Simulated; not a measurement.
Input

```yaml
crystal:
  lattice:
    - [0.0, 1.8152485009, 1.8152485009]
    - [1.8152485009, 0.0, 1.8152485009]
    - [1.8152485009, 1.8152485009, 0.0]
  atoms:
    - { symbol: Fe, position: [0.0, 0.0, 0.0], spin: 2.707 }
hamiltonian:
  xc: rpbe
  pseudopotentials:
    kind: paw
    paw:
      Fe: "pseudopotentials/Fe.paw"
basis:
  ecutwfc: 420
  fft_grid_basis: typed
kpoints:
  mp_grid: { grid: [17, 17, 17], shift: [0, 0, 0] }
magnetization:
  spin_polarized: true
scf:
  occupations: { method: fermi_dirac, width: 0.05 }
  lower_state_search: "off"
output:
  stress: true
```

and its output:

```
Engine: dft, aarch64-unknown-linux-gnu
Pseudopotentials: kind: paw
Pseudopotential: Fe, paw, valence charge 16, recommended cutoff 420 eV (normal) 
Functional definition: RPBE
  parameter kappa = 0.804
  parameter beta = 0.06672455060314922
  exchange = rpbe_x(kappa = kappa, mu = beta*pi^2/3)
  correlation = pbe_c(beta = beta)
Crystal: 1 atoms, lattice volume = 11.963 Å³
Basis set: ecut = 420 eV, 259 PW (Γ)
Bands: 14, of which v1, the nominal top of the filled ones, is band 8 counted from 1 (7 counted from 0)
Symmetry: 48 space group operations
Space group: Fm-3m (ITA 225), of the structure as read, at distance tolerance 2.3e-5 Å
Magnetic group: BNS 225.116 (UNI 1618), of the structure as read, at distance tolerance 2.3e-5 Å
k-points: 165 of 4913
Non-local potential: Fe, projectors of the file, l = 0: 3, l = 1: 2, l = 2: 3, l = 3: 1
PAW form: soft (Blöchl's): semilocal exchange-correlation on the pseudo side does not see the compensation charge
PAW frozen core: Fe, regenerated for the run's functional, and the local potential with it (the file was generated under x = pbe(κ = 0.804, μ = 0.2195149727645171), c = pbe(β = 0.06672455060314922))
PAW one-centre angular grid: Fe, 590 points (default); XC on 64 Gauss nodes
Initial density: superposition of atomic densities (chi_scale 0.1, normalization cell)
Starting moments: Σ|m| = 2.707 μB on 1 of 1 site
Initial wavefunctions: pseudopotential atomic-orbital guess
Functional: x = rpbe, c = pbe(β = 0.06672455060314922)
iter 1 solved again at ethr=1.14e-3 eV; its pass at ethr=3.10e-3 eV (dr2=1.82e-1 eV) is discarded
SCF iter   1: F=—  HF=-4484.964025 eV  |F-HF|=—  |Δ(HF+E_count)|=         —  Δρ=3.83e-2 (↑2.29e-2 ↓3.83e-2)  dr2=1.83e-1  dr2_m=3.92e-2  M=2.497 μB ∫|m|=2.512 μB  β_m=0.30  ethr=1.14e-3  ⟨swp⟩=1.0  Hψ=29185  notcnv=0
SCF iter   2: F=—  HF=-4485.023203 eV  |F-HF|=—  |Δ(HF+E_count)|=   5.92e-2  Δρ=2.12e-2 (↑1.57e-2 ↓2.12e-2)  dr2=4.61e-3  dr2_m=3.42e-2  M=2.528 μB ∫|m|=2.557 μB  β_m=1.00  ethr=1.14e-3  ⟨swp⟩=2.7  Hψ=7705  notcnv=0
SCF iter   3: F=—  HF=-4485.086459 eV  |F-HF|=—  |Δ(HF+E_count)|=   6.33e-2  Δρ=1.23e-2 (↑5.26e-3 ↓1.23e-2)  dr2=7.06e-3  dr2_m=5.93e-3  M=2.516 μB ∫|m|=2.604 μB  β_m=1.00  ethr=2.88e-5  ⟨swp⟩=2.5  Hψ=10692  notcnv=0  defer=36
SCF iter   4: F=—  HF=-4485.099012 eV  |F-HF|=—  |Δ(HF+E_count)|=   1.26e-2  Δρ=6.34e-3 (↑6.34e-3 ↓1.90e-3)  dr2=1.66e-3  dr2_m=1.82e-3  M=2.529 μB ∫|m|=2.637 μB  β_m=1.00  ethr=2.88e-5  ⟨swp⟩=2.7  Hψ=9884  notcnv=0  defer=188
SCF iter   5: F=—  HF=-4485.112653 eV  |F-HF|=—  |Δ(HF+E_count)|=   1.36e-2  Δρ=3.23e-3 (↑3.23e-3 ↓1.39e-3)  dr2=2.87e-4  dr2_m=5.67e-4  M=2.539 μB ∫|m|=2.655 μB  β_m=1.00  ethr=1.03e-5  ⟨swp⟩=1.5  Hψ=4932  notcnv=0  defer=188
SCF iter   6: F=—  HF=-4485.122179 eV  |F-HF|=—  |Δ(HF+E_count)|=   9.53e-3  Δρ=1.92e-3 (↑1.92e-3 ↓1.31e-3)  dr2=2.95e-5  dr2_m=2.83e-4  M=2.549 μB ∫|m|=2.668 μB  β_m=0.30  ethr=1.80e-6  ⟨swp⟩=2.0  Hψ=5628  notcnv=0  defer=188
Mixer restart at iter 6: flushing history
spin-set hold released at iteration 6 (site moments contracting): the magnetisation degrees of freedom join the quasi-Newton model from the next iteration; the mixer history was flushed
SCF iter   7: F=—  HF=-4485.128967 eV  |F-HF|=—  |Δ(HF+E_count)|=   6.79e-3  Δρ=2.48e-3 (↑2.48e-3 ↓2.00e-3)  dr2=1.82e-5  dr2_m=5.49e-4  M=2.557 μB ∫|m|=2.677 μB  β_m=0.65  ethr=1.84e-7  ⟨swp⟩=2.0  Hψ=7076  notcnv=0  defer=188
SCF iter   8: F=—  HF=-4485.136464 eV  |F-HF|=—  |Δ(HF+E_count)|=   7.50e-3  Δρ=2.52e-3 (↑2.15e-3 ↓2.52e-3)  dr2=1.51e-5  dr2_m=5.99e-4  M=2.588 μB ∫|m|=2.712 μB  β_m=0.82  ethr=1.14e-7  ⟨swp⟩=3.0  Hψ=8716  notcnv=0  defer=188
SCF iter   9: F=—  HF=-4485.136774 eV  |F-HF|=—  |Δ(HF+E_count)|=   3.10e-4  Δρ=1.68e-3 (↑1.68e-3 ↓9.98e-4)  dr2=5.37e-4  dr2_m=1.31e-5  M=2.599 μB ∫|m|=2.725 μB  β_m=0.55  ethr=9.45e-8  ⟨swp⟩=2.1  Hψ=7525  notcnv=0  defer=188
SCF iter  10: F=—  HF=-4485.136641 eV  |F-HF|=—  |Δ(HF+E_count)|=   1.34e-4  Δρ=1.93e-4 (↑1.93e-4 ↓1.76e-4)  dr2=7.74e-6  dr2_m=7.30e-7  M=2.599 μB ∫|m|=2.725 μB  β_m=0.48  ethr=9.45e-8  ⟨swp⟩=2.1  Hψ=7780  notcnv=0  defer=188
SCF iter  11: F=—  HF=-4485.136640 eV  |F-HF|=—  |Δ(HF+E_count)|=   4.83e-7  Δρ=5.27e-5 (↑3.84e-5 ↓5.27e-5)  dr2=1.74e-8  dr2_m=2.13e-7  M=2.599 μB ∫|m|=2.725 μB  β_m=0.74  ethr=6.25e-10  ⟨swp⟩=3.2  Hψ=16725  notcnv=0
SCF iter  12: F=-4485.136641 eV  HF=-4485.136641 eV  |F-HF|=2.69e-9  |Δ(HF+E_count)|=   3.21e-7  Δρ=5.56e-6 (↑4.19e-6 ↓5.56e-6)  dr2=1.16e-9  dr2_m=2.01e-9  M=2.599 μB ∫|m|=2.725 μB  ethr=1.09e-10  ⟨swp⟩=3.6  Hψ=12093  notcnv=0
SCF 1 converged in 12 iterations: F = -4485.136641 eV  dr2 = 1.16e-9
SCF converged after 12 iterations
Magnetization: 2.5986 μB (9.2993 up, 6.7007 down)
Absolute magnetization: 2.7247 μB (∫|ρ↑−ρ↓|, with the PAW one-centre terms)
Spin contamination: 0.0497 ħ² per cell (⟨S²⟩ above its minimum at these occupations)
Per-site moments (μB) at R_I (Å): [(2.6511785258510936, 1.0589489827332115)]
Free energy (F): -4485.136641 eV
Harris-Foulkes:  -4485.136641 eV  (|F-HF|=2.69e-9)
Internal energy: -4485.126776 eV  (E = F + TS)
E sigma→0 (E₀):  -4485.131708 eV
Entropy (-TS):   -0.009865 eV (-9.865 meV/atom)
Fermi energy:    17.761666 eV
--- Per-component energies (eV) ---
  E_band       = -225.846861
  E_kinetic    = 348.531280
  E_local      = -2129.237589  (includes V_loc(G=0)·N_el)
  E_nonlocal   = 220.056103
  E_hartree    = 893.014229
  E_xc         = -117.369181
  E_vxc        = -150.855485  (∫ρ·V_xc dr)
  E_paw        = -1372.401264  (= ΣΔE_a)
  E_vpaw       = -300.372277  (= ΣTr[D̂ρ^β])
  E_aug_tail   = 0.000728  (compensation charges beyond the density's cutoff)
  E_ewald      = -2327.672965
  E_core_change = -0.048119  (= ΣΔE_core)
  E_smearing   = -0.009865  (= −TS)
  E_closure    = -0.000000  (closes the sum)
  Σ components = -4485.136641   (vs F -4485.136641, Δ=0.00e0)
--- Stress (GPa, compression-positive) ---
        6.780931      -0.000000       0.000000
       -0.000000       6.780931       0.000000
       -0.000000      -0.000000       6.780931
  P = ⅓ Tr σ = 6.7809 GPa (67.809 kbar)
```

Timing: the RPBE equation of state behind this needed 2.3 s (wall time) on 2 threads (processor not recorded). The program was a development build.
